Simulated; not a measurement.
Put LiSnF3 in Pm-3m (No. 221): Li on 1a; Sn on 1b; F on 3d.

Level of theory: DFT PBE, scalar-relativistic, plane waves, PAW. Cutoff 420 eV, Γ-centred mesh, Gaussian smearing, no spin polarisation.

Energies over the elements count from the elements' standard structures at the same level (F₂ as a molecule), with no fitted energy shifts. The references include grey tin.

Q: Predict the relaxed structure.

A:

Space group Pm-3m (No. 221). a = 3.893 Å, b = 3.893 Å, c = 3.893 Å, α = 90.00°, β = 90.00°, γ = 90.00°
| atom | site | symmetry | x | y | z |
| --- | --- | --- | --- | --- | --- |
| Li | 1a | m-3m | 0.0000 | 0.0000 | 0.0000 |
| Sn | 1b | m-3m | 0.5000 | 0.5000 | 0.5000 |
| F | 3d | 4/mm.m | 0.5000 | 0.0000 | 0.0000 |

It has the cubic perovskite type. Li is surrounded by 6 F at 1.95 Å; around Sn lie 12 F at 2.75 Å (long contacts); F is surrounded by 2 Li at 1.95 Å, 4 Sn at 2.75 Å and 8 F at 2.75 Å.

Q: Where does its energy lie, and is it a metal?

A: The energy over the elements is −2.408 eV/atom. The gap on the 6×6×6 mesh of the 5-atom cell is 3.01 eV. Whether it is stable depends on the other phases of the system, which aren't compared here.

The last run used Gaussian smearing of 0.02 eV. Kohn–Sham gaps at this level usually fall short of measured ones. A later test with randomly moved atoms led to a structure 116 meV/atom lower, so this end is a saddle point or a shallow minimum.

Wall time of the runs with 5 atoms in the input, where recorded: PBE single point, 0.95 s; PBE cell relaxation (2 runs), 2.6 to 8.3 s each. They ran on one thread of Intel Xeon 6975P-C (Granite Rapids). The times give a sense of scale, and aren't a controlled comparison. The hosts were shared, so the times are rough. The program was a development build.
